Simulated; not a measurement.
**Ti5Ge3: a first pass over candidate cells**

Method: DFT PBE, scalar-relativistic, plane waves, PAW. Each cell gets a short relaxation within its symmetry: 420 eV, a coarse mesh through Γ, smearing of 0.2 eV, at most 16 steps to 0.08 eV/Å and 0.8 GPa. No spin polarisation. Energies are free energies per atom, good to about 0.1 eV/atom between metallic cells, end volumes are rough, and groups of ends are read at 0.1 Å.

The candidates are structure types from databases with the species swapped, cells proposed by chemical analogy and random cells on Wyckoff sites, with guessed sizes.

```csv
#,made from,sites,V start (Å³/atom)
1,proposed by analogy (I4/mcm),"Ti 4c, 16l; Ge 8h, 4a",15.4
2,random sites (R3m),"Ti 9b, 3a, 3a; Ge 9b",18.1
3,Al3Ni5 cell (Cmmm),"Ti 2a, 4e, 4h; Ge 2b, 4j",15.0
4,random sites (P6/mmm),"Ti 4h, 1a; Ge 3f",16.3
5,random sites (F-43m),"Ti 16e, 4b; Ge 4c, 4d, 4a",18.8
6,random sites (P4/mmm),"Ti 4i, 1c; Ge 1a, 2f",17.9
7,random sites (Pm-3m),"Ti 3d, 1a, 1b; Ge 3c",18.3
8,random sites (P6/mmm),"Ti 3f, 2d; Ge 3g",19.0
9,proposed by analogy (P4/mmm),"Ti 1b, 2h, 2g; Ge 2h, 1a",15.4
10,Ce3Pd5 cell (P-62m),"Ti 3f, 2c; Ge 3g",16.7
11,Ti3Al5 cell (Pmmm),"Ti 1c, 1a, 1f, 2s; Ge 2r, 1h",16.9
12,random sites (P4/mmm),"Ti 4i, 1b; Ge 2g, 1a",17.6
13,Ti3Pd5 cell (P4/mmm),"Ti 2g, 2h, 1a; Ge 2h, 1b",17.0
14,Zn5Pd3 cell (P4/mmm),"Ti 2g, 2g, 1c; Ge 2h, 1d",15.4
15,proposed by analogy (I4/mcm),"Ti 16k, 4b; Ge 4a, 8h",15.4
16,random sites (I-43m),"Ti 8c, 2a; Ge 6b",16.7
17,Ga3Pt5 cell (Cmmm),"Ti 2b, 4e, 4h; Ge 2a, 4j",14.1
18,random sites (P4/mmm),"Ti 2f, 1b, 1a, 1c; Ge 1d, 2g",19.3
19,random sites (I4/mmm),"Ti 8j, 2a; Ge 4d, 2b",17.1
20,proposed by analogy (P6_3/mcm),"Ti 4d, 6g; Ge 6g",15.4
21,Fe5Co3 cell (Im-3m),"Ti 2a, 8c; Ge 6b",15.6
22,Li3Mg5 cell (I4/mmm),"Ti 8f, 2a; Ge 4c, 2b",21.5
```

Question: What does the screen give?

Answer: The lowest end has space group P6_3/mcm (No. 193) and 16.2 Å³/atom; only candidate 20 reaches it. The lowest start before relaxing, candidate 20, is that one. 2 other ends lie within 0.1 eV/atom of it, so the top isn't resolved yet.

| # | E start (eV/atom) | E end (eV/atom) | end group | V end (Å³/atom) | finished | same end as |
| --- | --- | --- | --- | --- | --- | --- |
| 20 | 0.03 | 0.00 | P6_3/mcm | 16.2 | yes | - |
| 15 | 0.05 | 0.02 | I4/mcm | 16.1 | yes | - |
| 1 | 0.12 | 0.06 | I4/mcm | 16.3 | yes | - |
| 17 | 0.39 | 0.20 | Cmmm | 16.2 | yes | - |
| 3 | 0.28 | 0.20 | Cmmm | 16.2 | yes | 17 |
| 9 | 0.34 | 0.21 | P4/mmm | 16.1 | yes | - |
| 13 | 0.23 | 0.21 | P4/mmm | 16.2 | yes | 9 |
| 11 | 0.28 | 0.22 | Pmmm | 16.1 | yes | - |
| 22 | 0.71 | 0.26 | I4/mmm | 15.9 | yes | - |
| 2 | 3.58 | 0.31 | R3m | 16.4 | stopped early | - |
| 14 | 0.43 | 0.31 | P4/mmm | 16.3 | yes | - |
| 21 | 0.32 | 0.32 | Im-3m | 15.9 | yes | - |
| 16 | 1.13 | 0.32 | Im-3m | 15.9 | yes | 21 |
| 10 | 0.66 | 0.39 | P-62m | 16.4 | yes | - |
| 7 | 0.64 | 0.64 | Pm-3m | 17.8 | yes | - |
| 4 | 5.84 | 1.06 | P6/mmm | 20.8 | stopped early | - |
| 12 | 4.42 | 1.14 | P4/mmm | 22.7 | stopped early | - |
| 6 | 1.85 | 1.58 | P4/mmm | 22.0 | yes | - |
| 8 | 4.78 | 1.68 | P6/mmm | 36.9 | yes | - |
| 19 | 3.66 | 1.68 | I4/mmm | 27.4 | yes | - |
| 18 | 3.98 | 1.85 | P4/mmm | 27.8 | yes | - |
| 5 | 6.05 | 2.73 | F-43m | 36.9 | yes | - |

Energies count from the lowest end; groups are read at 0.1 Å. Cells stopped early, at the step cap or the time limit, are upper bounds. Ends are matched loosely, so a merged end can be a slightly distorted copy, and ends listed apart can be strained forms of one structure.

The runs shown took about 13 CPU minutes on Intel(R) Xeon(R) 6975P-C (Granite Rapids), a shared host. Some types were kept out of the candidates beforehand, so the set may lack a known form.
